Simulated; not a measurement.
# SiO2: the cost of one run

Computed with an electronic-structure code (DFT PBE, scalar-relativistic, plane waves, PAW, unless a step names another level, unless a step's input says otherwise).

**1. Starting point**

Symmetry: I4mm, No. 107, tetragonal system. The conventional cell has a = 8.852 Å, b = 8.852 Å, c = 5.087 Å, α = 90.00°, β = 90.00°, γ = 90.00°. Around Si (site symmetry m) lie 4 O at 1.62 to 1.63 Å. O (site symmetry m) has 2 Si at 1.62 to 1.63 Å as nearest neighbours. Around O (site symmetry m) lie 2 Si at 1.62 Å.

As a file:

```
CELL_PARAMETERS angstrom
-4.42613 4.42613 2.54349
4.42613 -4.42613 2.54349
4.42613 4.42613 -2.54349
ATOMIC_POSITIONS crystal
Si 0.32318 0.67867 0.00000
Si 0.67867 0.32318 0.00000
Si 0.67867 0.67867 0.35549
Si 0.32318 0.32318 0.64451
O 0.42042 0.97871 0.00000
O 0.97871 0.42042 0.00000
O 0.55159 0.76473 0.21313
O 0.33846 0.55159 0.78687
O 0.76473 0.55159 0.21313
O 0.55159 0.33846 0.78687
O 0.97871 0.97871 0.55829
O 0.42042 0.42042 0.44171
```

It is the end of an earlier relaxation with the same method, from a generated guess; it needn't be the stable form of this composition. At a tolerance of 0.02 Å it has space group I4mm (No. 107); it has 16.61 Å³/atom, an uncorrected energy of -2.78 eV/atom over the elements and, on its mesh, gap 5.52 eV.

**2. The same geometry with r2SCAN**

input.yaml

```yaml
crystal:
  lattice:
    - [-4.4261322705, 4.4261322705, 2.5434853217]
    - [4.4261322705, -4.4261322705, 2.5434853217]
    - [4.4261322705, 4.4261322705, -2.5434853217]
  atoms:
    - { symbol: Si, position: [0.3231824686, 0.6786718181, 0.0] }
    - { symbol: Si, position: [0.6786718181, 0.3231824686, 0.0] }
    - { symbol: Si, position: [0.6786718181, 0.6786718181, 0.3554893495] }
    - { symbol: Si, position: [0.3231824686, 0.3231824686, 0.6445106505] }
    - { symbol: O, position: [0.4204199867, 0.9787139348, 0.0] }
    - { symbol: O, position: [0.9787139348, 0.4204199867, 0.0] }
    - { symbol: O, position: [0.5515939111, 0.7647257515, 0.2131318404] }
    - { symbol: O, position: [0.3384620707, 0.5515939111, 0.7868681596] }
    - { symbol: O, position: [0.7647257515, 0.5515939111, 0.2131318404] }
    - { symbol: O, position: [0.5515939111, 0.3384620707, 0.7868681596] }
    - { symbol: O, position: [0.9787139348, 0.9787139348, 0.5582939481] }
    - { symbol: O, position: [0.4204199867, 0.4204199867, 0.4417060519] }
basis:
  ecutwfc: 500
kpoints:
  mp_grid: { grid: [6, 6, 6] }
  band_path:
    path:
      - [[0.0, 0.0, 0.0], [-0.5, 0.5, 0.0], [-0.5, 0.5, 0.5], [0.0, 0.0, 0.0], [-0.3325562, -0.3325562, 0.3325562]]
      - [[-0.6674438, 0.3325562, 0.6674438], [-0.5, 0.5, 0.5]]
      - [[-0.5, 0.5, 0.0], [-0.75, 0.25, 0.25], [-0.5, 0.0, 0.5], [0.0, 0.0, 0.0]]
    npoints: 10
hamiltonian:
  xc: r2scan
scf:
  occupations: { method: gaussian, width: 0.02 }
  n_extra_bands: 30
output:
  forces: true
  stress: true
  eigenvalues: true
  populations: true
  dos: { projected: true, de: 0.02, nscf_kmesh: { grid: [9, 9, 9] } }
  bader: false
  write_density: true
  write_potential: true
  elf: true
  volumetric_format: npy
```

The run is started by

```
$ dft run input.yaml --threads 1 --pin off --max-ram 2560MiB --backend cpu --events-out ev --progress --plain --runs-dir out
```

What time and memory should one allow on 1 thread of Intel Xeon Platinum 8259CL at 2.50GHz (Skylake/Cascade Lake), shared host?

About 4.3 min, with a peak of 1.4 GiB.
